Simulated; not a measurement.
All numbers below come from DFT PBE, scalar-relativistic, plane waves, PAW. All cells share a 420 eV cutoff and Γ-centred k meshes spaced at most about 0.3 Å⁻¹ (about 0.25 or finer for metals, 2π included). Spin is collinear in cells that carry moments; the others ran without spin or lost their moments.

Each guess is relaxed in cell and atoms at zero pressure, on a coarse mesh first where it starts far from rest and then on a converged one. The steps can't lower the symmetry of the start, but it can rise. Energies are static (0 K, no zero-point motion).

Two unrelaxed guesses for Yb3LuTi:

A.

```
CELL_PARAMETERS angstrom
4.81304 0.00000 0.00000
0.00000 4.81304 0.00000
0.00000 0.00000 4.81304
ATOMIC_POSITIONS crystal
Yb 0.50000 0.00000 0.00000
Yb 0.00000 0.50000 0.00000
Yb 0.00000 0.00000 0.50000
Lu 0.50000 0.50000 0.50000
Ti 0.00000 0.00000 0.00000
```

B.

```
CELL_PARAMETERS angstrom
4.76095 0.00000 0.00000
0.00000 4.76095 0.00000
0.00000 0.00000 4.76095
ATOMIC_POSITIONS crystal
Yb 0.50000 0.50000 0.00000
Yb 0.00000 0.50000 0.50000
Yb 0.50000 0.00000 0.50000
Lu 0.50000 0.50000 0.50000
Ti 0.00000 0.00000 0.00000
```

Task: Do they relax into the same structure? If not, which is lower?

Result: No. A ends lower, by 0.65 eV/atom. A: Pm-3m at 22.3 Å³/atom → Pm-3m (antiperovskite type) at 31.2 Å³/atom; B: Pm-3m at 21.6 Å³/atom → Pm-3m (antiperovskite type) at 35.8 Å³/atom. Counting all near atoms (those within 1.25 times the shortest distance at each site; a plus sign parts nearer from farther groups), the end of A has Yb 2, Lu 12+8, Ti 6 and the end of B has Yb 2, Lu 6, Ti 12+8. End of A. Conventional cell: a = 5.380 Å. Yb has 2 Ti at 2.69 Å, 4 Lu at 3.80 Å and 8 Yb at 3.80 Å; Lu has 12 Yb at 3.80 Å; around Ti lie 6 Yb at 2.69 Å. End of B. Conventional cell: a = 5.635 Å. Yb is surrounded by 2 Lu at 2.82 Å, 4 Ti at 3.98 Å and 8 Yb at 3.98 Å; Lu has 6 Yb at 2.82 Å; around Ti lie 12 Yb at 3.98 Å.

Ends held by symmetry can be saddle points. Neither end is the lowest form computed: that has space group P4mm (No. 99) and lies 24 meV/atom below the better end. Even the lowest of the cells shown lies +0.59 eV/atom against the elements. The 4f shell of Yb is treated without a Hubbard U. The magnetic state reached may not be the lowest. Some types were kept out of the candidates beforehand, so the set may lack a known form.
